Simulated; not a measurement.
# Structure types of CaF₂ compared at 0.0023 GPa

Structure types of CaF₂ are relaxed in primitive cells with their symmetry kept at 0.0023 GPa, on PAW files; LAPW relaxes the small cells further and takes the PAW cell for the others (marked *). The enthalpy is E + pV at zero temperature, without zero-point motion. Only the types listed were tried, and differences under about 5 meV/atom are mesh noise. The real phase may be another.

Computed with an electronic-structure code; functional PBE, scalar-relativistic. Settings: Fermi–Dirac smearing of 0.08 eV, no spin polarisation. Methods: LAPW: all electrons, basis error target 0.5 meV/atom; PAW: frozen-core files, cutoff 420 eV.

k meshes: fluorite 10×10×10, Ni2In 9×9×7, rutile 6×6×9.

| start type | ends as | a, b, c (Å) | V (Å³/atom) | H − H(lowest), LAPW (meV/atom) |
| --- | --- | --- | --- | --- |
| fluorite | fluorite, Fm-3m | 5.511, 5.511, 5.511 | 13.95 | 0.0 |
| Ni2In* | distorted Ni2In, P6_3/mmc | 3.868, 3.868, 5.981 | 12.92 | ? |
| rutile* | rutile, P4_2/mnm | 5.238, 5.238, 3.584 | 16.39 | ? |

Problem. Fill in "H − H(lowest), LAPW (meV/atom)" for the row "Ni2In*".

Solution. 206.5.

Problem. What belongs in the row "rutile*", column "H − H(lowest), LAPW (meV/atom)"?

Solution. 36.3.

Run times: 6 timed runs behind this (inputs of 3 to 6 atoms) needed 6.7 s to 2.1 min of wall time each (median 65 s), on 2 threads of Intel Xeon at 2.5 GHz (Skylake/Cascade Lake). Launch command: `dft run input.yaml --threads 2 --pin off --max-ram 5120MiB --backend cpu --events-out ev --progress --plain --runs-dir out`. The hosts were shared with other jobs. The program was a development build.
